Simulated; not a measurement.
Level: r2SCAN, no spin polarisation; 500 eV; 4×4×4 (shifted by 0.5, 0.5, 0 steps) mesh; fermi-dirac occupations (width 0.0612 eV); the program, fixed geometry.

Computed maps in the lattice plane spanned by a (left to right, 5.84 Å, 18 points from zero) and b (bottom to top, 5.83 Å, 18 points from zero), 60° apart, at height 0.258 along c. The fields are smooth PAW ones with compensation charges, not the true ones near nuclei.

Valence density. Digits on a logarithmic scale: 0 up to 0.03 e/Å³, each further digit a factor of 1.6, 9 from 1.3 e/Å³ up:
```
466654433456664223
468986422468997533
479998632479999853
469999853369999974
457999964358999996
435899974336999997
423578764323689997
422345654322357776
322234555433344444
233444555445554332
345655555556787642
357887655556999864
457999864446999986
557999975335799997
656999996423589998
666799997422357997
655567886432234666
555555555444333344
```

ELF. Ten even steps from '0' (0.02) to '9' (0.88):
```
134420010026761000
368885100069999400
389889610189889930
189758960079704991
049968983039910795
006999985006985898
201567753000699998
100011110000037996
000000111001100121
002200243103663000
036751134214898610
048997212215999961
028989820104985884
116955982003895487
213884797101699788
211488898400278987
111148997300015663
011102564000000111
```

Problem. The cell is Sr$_{2}$LaRuO$_{6}$. Which atoms lie within 0.2 Å of this plane, and where (fractions of a and b)?

Solution. O at (0.21, 0.75), O at (0.80, 0.25), Sr at (0.75, 0.74), O at (0.26, 0.19). The whole cell:
```
CELL_PARAMETERS angstrom
2.89090 2.94022 4.12868
2.89397 -2.92006 4.12868
5.83242 0.00000 0.00000
ATOMIC_POSITIONS crystal
La 0.50000 0.50000 0.00000
O 0.20700 0.74900 0.29600
O 0.79300 0.25100 0.70400
O 0.80300 0.24700 0.23600
O 0.19700 0.75300 0.76400
Sr 0.75200 0.74000 0.25800
Sr 0.24800 0.26000 0.74200
Ru 0.00000 0.00000 0.50000
O 0.26200 0.18800 0.27800
O 0.73800 0.81200 0.72200
```

Origin: a known structure type with other elements, at an estimated volume, so it need not be a known compound. Caveats: many states at the Fermi level without spin polarisation, so a magnetic state may lie lower; the k mesh is coarse if the cell is a metal; f levels without a U or exact exchange are poorly placed.

The run behind this (10 atoms in its input) took 56 s (wall time) on one thread (processor not recorded). The program was a development build.
